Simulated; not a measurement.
# Computed properties of Hg2TeS (ordering on zincblende)

All numbers come from an electronic-structure code. All values are calculated for a non-magnetic cell, which may be hypothetical.

The cell is Hg2TeS, ordered on the zincblende lattice (R3m) with 4 atoms a cell; cell and atoms were relaxed with r2SCAN. Space group R3m (No. 160), trigonal; a = 4.422 Å, c = 21.738 Å in the conventional setting, 30.67 Å³ an atom. Around S lie 4 Hg at 2.54–2.66 Å; around Te lie 4 Hg at 2.79–2.83 Å; around Hg lie 3 S at 2.66 Å and 1 Te at 2.83 Å; around Hg lie 1 S at 2.54 Å and 3 Te at 2.79 Å.

```cif
data_structure
_symmetry_space_group_name_H-M 'R3m:H'
_symmetry_Int_Tables_number 160
_cell_length_a 4.4216
_cell_length_b 4.4216
_cell_length_c 21.7383
_cell_angle_alpha 90.000
_cell_angle_beta 90.000
_cell_angle_gamma 120.000
_cell_volume 368.05
loop_
_atom_site_label
_atom_site_type_symbol
_atom_site_symmetry_multiplicity
_atom_site_Wyckoff_symbol
_atom_site_fract_x
_atom_site_fract_y
_atom_site_fract_z
_atom_site_occupancy
S1 S 3 a 0.00000 0.00000 0.00070 1
Te1 Te 3 a 0.33333 0.66667 0.16468 1
Hg1 Hg 3 a 0.33333 0.66667 0.03426 1
Hg2 Hg 3 a 0.66667 0.33333 0.21702 1
```

Relaxed lattice by functional, symmetry kept:

| functional | k mesh | a (Å) | c (Å) | volume (Å³/atom) |
| --- | --- | --- | --- | --- |
| PBE | 6×6×6 | 4.471 | 21.993 | 31.73 |
| r2SCAN | 6×6×6 | 4.422 | 21.738 | 30.67 |

Band edges at fixed r2SCAN geometry:

| level | k mesh | gap (eV) | kind | edges | least direct gap (eV) |
| --- | --- | --- | --- | --- | --- |
| PBE | 8×8×8 | none (overlap 0.06) | – | – | – |
| PBE+SOC | 8×8×8 | 0.02 | indirect | Γ–T (0.75) → F–Γ (0.75) | 0.09 |
| r2SCAN | 8×8×8 | none (overlap 0.02) | – | – | – |

All runs use a smearing of 0.02 eV.
Wave cutoffs: 420 eV, 500 eV (r2SCAN).

With r2SCAN the bands overlap by 0.02 eV (counted from 1, band 31 peaks at Γ and band 32 bottoms out at Γ–T (0.25 of the way from Γ)): no gap. The PBE+SOC gap is indirect, 0.02 eV (Γ–T (0.75 of the way from Γ) to F–Γ (0.75 of the way from F)), below the direct gap of 0.09 eV at Γ–T (0.50 of the way from Γ). (With 0.02 eV of smearing so small a gap leaves both edges partly filled, and it could close between the points sampled.)

The levels disagree on the kind of gap: indirect with PBE+SOC; no gap with PBE, r2SCAN.

Only the levels marked +SOC include spin-orbit coupling.

Run times: 5 timed runs behind this (inputs of 4 atoms) took 43 s to 3 min of wall time each (median 91 s), on 2 threads (processor not recorded). Of these: PBE band structure, 43 s; r2SCAN single point, 61 s; PBE relaxation, 91 s; r2SCAN relaxation, 1.9 min. Each time covers all that its run computed. The program was a development build.
